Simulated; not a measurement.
**Structure search for Si5C**

Method: DFT PBE, scalar-relativistic, plane waves, PAW. All cells share a 420 eV cutoff and Γ-centred k meshes spaced at most about 0.3 Å⁻¹ (about 0.25 or finer for metals, 2π included). Cells run with spin keep no moment; the others have no spin polarisation.

Formation energies are uncorrected and refer to the elements' standard structures at the same level.

Temperature and zero-point effects are left out. Larger cells and other orderings weren't all tried, so the list isn't exhaustive. The reference form of C is held partly by dispersion forces, which this level lacks.

Invented guesses were relaxed alike, and ends that match in structure were merged. ΔE counts from the first row. Coordination counts Si atoms around C (those within 1.25 times the shortest such distance or 1.15 times the sum of covalent radii; a plus sign parts nearer from farther groups; the shortest distance is added where it is long for a bond). The ends were matched against large subsets of the Crystallography Open Database and the Materials Project, so a missing match doesn't prove that a structure is unreported.

| # | reached from | type and space group | atoms | Å³/atom | coordination | ΔE (meV/atom) | gap on mesh (eV) | in databases |
| --- | --- | --- | --- | --- | --- | --- | --- | --- |
| 1 | a relaxed cell, shaken at random and relaxed again | P2_1 (No. 4) | 12 | 15.2 | C 4 | 0 | 0.00 | no match |
| 2 | BaBi5 type (P2/m), changed on relaxing | Pmmm (No. 47) | 6 | 14.4 | C 2 | 138 | 0.00 | no match |
| 3 | random cell | P6/mmm (No. 191) | 6 | 13.4 | C 8 from 2.4 Å | 435 | 0.00 | no match |
| 4 | PrNi5 type (P6/mmm) | P6/mmm (No. 191) | 6 | 15.1 | C 6+12 from 2.7 Å | 967 | 0.00 | no match |
| 5 | LuCu5 type (F-43m) | F-43m (No. 216) | 6 | 14.4 | C 16 from 2.9 Å | 985 | 0.00 | no match |

The lowest: Space group P2_1 (No. 4), monoclinic, a = 5.370 Å, b = 4.878 Å, c = 6.961 Å, β = 90.1°. Si on its first site has 5 Si at 2.41–2.52 Å and 1 Si at 2.73 Å; Si on its second site is surrounded by 1 C at 1.92 Å and 4 Si at 2.41–2.57 Å; around Si on its third site lie 5 Si at 2.41–2.57 Å, 1 Si at 2.73 Å and 2 Si at 2.95–3.02 Å; Si on its fourth site has 1 C at 1.91 Å, 2 Si at 2.43–2.47 Å, 1 Si at 2.87 Å and 1 Si at 3.02 Å; C is surrounded by 4 Si at 1.89–1.92 Å; 1 more site not described. Its energy over the elements is +0.41 eV/atom. The separate elements lie lower, so it is unstable against them. An observed structure of this formula, if there is one, may be missing.

```yaml
crystal:
  lattice:
    - [5.37036, 0.00000, 0.00000]
    - [0.00000, 4.87803, 0.00000]
    - [-0.01068, 0.00000, 6.96097]
  atoms:
    - { symbol: Si, position: [0.99776, 0.76169, 0.53191] }
    - { symbol: Si, position: [0.86949, 0.38962, 0.14996] }
    - { symbol: Si, position: [0.00224, 0.26169, 0.46809] }
    - { symbol: Si, position: [0.13051, 0.88962, 0.85005] }
    - { symbol: Si, position: [0.99259, 0.88145, 0.17947] }
    - { symbol: Si, position: [0.00741, 0.38145, 0.82054] }
    - { symbol: Si, position: [0.57284, 0.70200, 0.65941] }
    - { symbol: Si, position: [0.53536, 0.82583, 0.12817] }
    - { symbol: Si, position: [0.42716, 0.20200, 0.34059] }
    - { symbol: Si, position: [0.46464, 0.32583, 0.87183] }
    - { symbol: C, position: [0.48434, 0.93931, 0.86727] }
    - { symbol: C, position: [0.51566, 0.43931, 0.13273] }
```

The second: Space group Pmmm (No. 47), orthorhombic, a = 3.360 Å, b = 3.499 Å, c = 7.369 Å. Around Si on a site of symmetry mm2 lie 6 Si at 2.40–2.51 Å; Si on a second site of symmetry mm2 has 1 C at 1.86 Å and 4 Si at 2.51 Å; around Si on a site of symmetry mmm lie 4 C at 2.43 Å and 2 Si at 2.49 Å; around C lie 2 Si at 1.86 Å and 4 Si at 2.43 Å. Counting Si atoms around C, the first has C 4 and the second has C 2. The first and the second both hold Si–Si bonds in all directions. Shaken at random and relaxed again, row 4 falls into row 1, 0.97 eV/atom lower, so it is a saddle point or a shallow minimum. Cells without such a test can be saddle points. Some candidate types were left out of the draw beforehand, so a known form may be missing.
